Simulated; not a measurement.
# BeF$_{2}$: computed DOS

```cif
data_structure
_symmetry_space_group_name_H-M 'P-3m1'
_symmetry_Int_Tables_number 164
_cell_length_a 2.6117
_cell_length_b 2.6117
_cell_length_c 5.2451
_cell_angle_alpha 90.000
_cell_angle_beta 90.000
_cell_angle_gamma 120.000
_cell_volume 30.98
loop_
_atom_site_label
_atom_site_type_symbol
_atom_site_symmetry_multiplicity
_atom_site_Wyckoff_symbol
_atom_site_fract_x
_atom_site_fract_y
_atom_site_fract_z
_atom_site_occupancy
Be1 Be 1 a 0.00000 0.00000 0.00000 1
F1 F 2 d 0.33333 0.66667 0.17238 1
```

The runs use the primitive cell with vectors (2.612, 0.000, 0.000), (-1.306, 2.262, 0.000), (0.000, 0.000, 5.245) Å, to which the k mesh refers.

The cell was built from the CdI2 type and relaxed in the same program, and has space group P-3m1; it needn't be a known or the stable phase.

Level of theory: DFT, PBE, all-electron LAPW, scalar-relativistic.

Numerical set-up: a Γ-centred 16×16×9 k mesh, Fermi–Dirac smearing of 0.05 eV, basis error target 0.5 meV/atom, no spin polarisation.

States per eV and cell, averaged over 0.6 eV, from -4.6 to 0.0 eV, with energies (bin centres) from the valence-band top; empty bins are left out. The partial columns, the largest 3 alone, are projections on Löwdin-orthogonalised atomic shells (those that the program's projection atoms carry: the occupied ones and, for some elements, an empty d or f shell; other empty shells have no column), summed over atoms of an element. Weights on diffuse s and p shells depend on that basis and aren't pure angular character.

```tsv
E (eV)	total	F 2p	Be 2s	F 2s
-4.4	1.52	1.38	0.10	0.02
-3.8	2.91	2.66	0.12	0.06
-3.2	2.05	1.87	0.07	0.07
-2.6	1.32	1.27	0.01	0.00
-2.0	1.91	1.84	0.01	0.00
-1.4	2.62	2.55	0.01	0.01
-0.8	2.95	2.92	0.01	0.00
-0.2	4.72	4.69	0.00	0.00
```

(1) Which of the resolved shells contributes most in the top eV of the valence band?

Results:

(1) F 2p, with 99 % of all states there; Be 2s follows with 0 %.

The run behind this (3 atoms in its input) needed 22 s of wall time on one thread (processor not recorded). The program was a development build.
